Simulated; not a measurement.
Theory: DFT PBE, scalar-relativistic, plane waves, PAW. All cells share a 420 eV cutoff and Γ-centred k meshes spaced at most about 0.3 Å⁻¹ (about 0.25 or finer for metals, 2π included). Spin is collinear.

Each guess is relaxed in cell and atoms at zero pressure, on a coarse mesh first where it starts far from rest and then on a converged one. The steps can't lower the symmetry of the start, but it can rise. Energies are static (0 K, no zero-point motion).

Two unrelaxed guesses for ScF₅:

Guess 1.

```cif
data_structure
_symmetry_space_group_name_H-M 'P4/mmm'
_symmetry_Int_Tables_number 123
_cell_length_a 4.1808
_cell_length_b 4.1808
_cell_length_c 4.6289
_cell_angle_alpha 90.000
_cell_angle_beta 90.000
_cell_angle_gamma 90.000
_cell_volume 80.91
loop_
_atom_site_label
_atom_site_type_symbol
_atom_site_symmetry_multiplicity
_atom_site_Wyckoff_symbol
_atom_site_fract_x
_atom_site_fract_y
_atom_site_fract_z
_atom_site_occupancy
Sc1 Sc 1 c 0.50000 0.50000 0.00000 1
F1 F 2 f 0.00000 0.50000 0.00000 1
F2 F 2 e 0.00000 0.50000 0.50000 1
F3 F 1 a 0.00000 0.00000 0.00000 1
```

Guess 2.

```cif
data_structure
_symmetry_space_group_name_H-M 'P-62m'
_symmetry_Int_Tables_number 189
_cell_length_a 4.8927
_cell_length_b 4.8927
_cell_length_c 4.4965
_cell_angle_alpha 90.000
_cell_angle_beta 90.000
_cell_angle_gamma 120.000
_cell_volume 93.22
loop_
_atom_site_label
_atom_site_type_symbol
_atom_site_symmetry_multiplicity
_atom_site_Wyckoff_symbol
_atom_site_fract_x
_atom_site_fract_y
_atom_site_fract_z
_atom_site_occupancy
Sc1 Sc 1 b 0.00000 0.00000 0.50000 1
F1 F 2 d 0.66667 0.33333 0.50000 1
F2 F 3 f 0.31656 0.00000 0.00000 1
```

**Question.** Which guess leads to the lower structure, and by how much?

**Answer.** Guess 2 ends lower, by 0.41 eV/atom. Guess 1: P4/mmm at 13.5 Å³/atom → P4/mmm at 14.3 Å³/atom; Guess 2: P-62m at 15.5 Å³/atom → P-62m at 15.5 Å³/atom. Counting F atoms around Sc (those within 1.25 times the shortest such distance or 1.15 times the sum of covalent radii), the end of guess 1 has Sc 4 and the end of guess 2 has Sc 6. End of guess 1. Conventional cell: a = 4.119 Å, c = 5.067 Å. Around Sc lie 4 F at 2.06 Å, 4 F at 2.91 Å and 8 F at 3.26 Å; around F on a site of symmetry mmm lie 2 F at 2.06 Å, 2 Sc at 2.06 Å and 2 F at 2.53 Å; F on a second site of symmetry mmm is surrounded by 2 F at 2.53 Å, 4 F at 2.91 Å, 4 F at 3.26 Å and 4 Sc at 3.26 Å (long contacts); 1 more site not described. End of guess 2. Conventional cell: a = 5.993 Å, c = 2.983 Å. Around Sc lie 6 F at 2.07 Å, 2 Sc at 2.98 Å and 6 F at 3.46 Å; F on a site of symmetry m2m has 2 Sc at 2.07 Å, 2 F at 2.47 Å and 4 F at 2.77 Å; F on a site of symmetry -6 has 6 F at 2.77 Å, 2 F at 2.98 Å, 3 F at 3.46 Å and 3 Sc at 3.46 Å (long contacts).

Ends held by symmetry can be saddle points. Neither end is the lowest form computed: that has space group P6/mmm (No. 191) and lies 138 meV/atom below the better end. No dispersion correction is applied, so the spacing and binding between layers, chains or molecules are poorly described (P-62m, P4/mmm), and this can change margins and order among such cells. The magnetic state reached may not be the lowest. Some structure types and database cells were kept out of the candidates from the start, so a known form may be missing.
